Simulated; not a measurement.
**Structure relaxation of BiF2**

Theory: DFT PBE, scalar-relativistic, plane waves, PAW. Cutoff 420 eV, Γ-centred k mesh, Gaussian smearing, no spin polarisation in the final step.

The start puts BiF2 on the sites of a reported ZrH2 cell (I4/mmm, No. 139), with Bi in place of Zr, F in place of H, at a guessed volume.

```yaml
crystal:
  lattice:
    - [-2.15333, 2.15333, 2.72163]
    - [2.15333, -2.15333, 2.72163]
    - [2.15333, 2.15333, -2.72163]
  atoms:
    - { symbol: Bi, position: [0.00000, 0.00000, 0.00000] }
    - { symbol: F, position: [0.75000, 0.25000, 0.50000] }
    - { symbol: F, position: [0.25000, 0.75000, 0.50000] }
```

Cell and atoms relax at zero pressure; the relaxation can't lower the symmetry of the start. After a coarse first stage the cell is made exact in the group found at 0.06 Å.

Formation energies are uncorrected and refer to the elements' standard structures at the same level (F₂ as a molecule).

Problem. Describe the relaxed structure.

Solution. It keeps I4/mmm (No. 139). Conventional cell: a = 4.277 Å, c = 5.856 Å. Around Bi lie 8 F at 2.59 Å; around F lie 4 Bi at 2.59 Å and 6 F at 2.93–3.02 Å.

```cif
data_structure
_symmetry_space_group_name_H-M 'I4/mmm'
_symmetry_Int_Tables_number 139
_cell_length_a 4.2771
_cell_length_b 4.2771
_cell_length_c 5.8564
_cell_angle_alpha 90.000
_cell_angle_beta 90.000
_cell_angle_gamma 90.000
_cell_volume 107.14
loop_
_atom_site_label
_atom_site_type_symbol
_atom_site_symmetry_multiplicity
_atom_site_Wyckoff_symbol
_atom_site_fract_x
_atom_site_fract_y
_atom_site_fract_z
_atom_site_occupancy
Bi1 Bi 2 a 0.00000 0.00000 0.00000 1
F1 F 4 d 0.00000 0.50000 0.25000 1
```

Problem. What are its volume, energy, density and gap?

Solution. The volume per atom is 17.86 Å³. The density is 7.66 g/cm³. The energy over the elements is -1.69 eV/atom and the gap on the 16×16×16 mesh is 0 eV (a metal).

The final run used a 16×16×16 mesh on its 3-atom cell and 0.10 eV smearing. For metals, differences of a few meV/atom aren't resolved. Spin–orbit coupling is left out. Symmetry constrained the relaxation, so the result can be a saddle point.

Cost: 3 runs of about 1.1 core-minutes in all, on Intel Xeon 6975P-C (Granite Rapids) (shared hosts).